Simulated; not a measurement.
All numbers below come from an electronic-structure code, DFT PBE, scalar-relativistic, plane waves, PAW. The screen uses 420 eV, coarse Γ-centred meshes (up to 0.6 Å⁻¹ on the start cell), Gaussian smearing of 0.2 eV, tolerances of 0.08 eV/Å and 0.8 GPa and 16 steps at most, with the symmetry of each start kept. No spin polarisation. Energies are free energies per atom, good to about 0.1 eV/atom between metallic cells, end volumes are rough, and groups of ends are read at 0.1 Å.

Two unrelaxed guesses for RbLaSn3:

A.

```xyz
10
Lattice="0.0000 5.5727 5.5727 5.5727 0.0000 5.5727 5.5727 5.5727 0.0000" Properties=species:S:1:pos:R:3 pbc="T T T"
Rb    2.7864    2.7864    2.7864
Rb    8.3591    8.3591    8.3591
La    0.0000    0.0000    0.0000
La    5.5727    5.5727    5.5727
Sn    7.9987    5.5727    5.5727
Sn    3.1468    5.5727    5.5727
Sn    5.5727    7.9987    5.5727
Sn    5.5727    3.1468    5.5727
Sn    5.5727    5.5727    7.9987
Sn    5.5727    5.5727    3.1468
```

B.

```xyz
10
Lattice="7.4182 0.0000 0.0000 -3.7091 6.4243 0.0000 0.0000 0.0000 6.1187" Properties=species:S:1:pos:R:3 pbc="T T T"
Rb    0.0000    4.2829    4.6208
Rb    3.7091    2.1414    1.5615
La    0.0000    0.0000    3.2047
La    0.0000    0.0000    0.1453
Sn    0.0000    1.9687    1.6848
Sn    1.7049    0.9843    4.7441
Sn    5.7133    0.9843    4.7441
Sn    3.7091    4.4557    4.7441
Sn    2.0042    5.4400    1.6848
Sn   -2.0042    5.4400    1.6848
```

Question: Does the order of the two change on relaxation?

Answer: As given, A is lower by 0.87 eV/atom. Relaxed, B is lower by 0.38 eV/atom, so the order turns round. A goes from Fm-3m at 34.6 Å³/atom to Pm-3m at 47.1 Å³/atom and gains 0.97 eV/atom. B goes from P6_3mc at 29.2 Å³/atom to P6_3/mmc at 38.8 Å³/atom and gains 2.23 eV/atom. The closest pair in A goes from La–Sn at 2.43 Å to La–Sn at 3.09 Å. The closest pair in B goes from La–Sn at 2.49 Å to Sn–Sn at 2.90 Å. At the end: counting all near atoms (those within 1.25 times the shortest distance at each site; a plus sign parts nearer from farther groups), A has Rb 12+8, La 6, Sn 2 and B has Rb 6+6, La 6+2, Sn 2+2.

Run times: of two of the runs behind this (PBE cell relaxation; inputs of 10 atoms), the shorter took 2.1 min of wall time and the longer 9.9 min, on one thread of Intel Xeon at 2.5 GHz (Skylake/Cascade Lake). Launch command: `dft run input.yaml --threads 1 --pin off --max-ram 2560MiB --backend cpu --events-out ev --progress --plain --runs-dir out`. The hosts were shared with other jobs. The program was a development build.
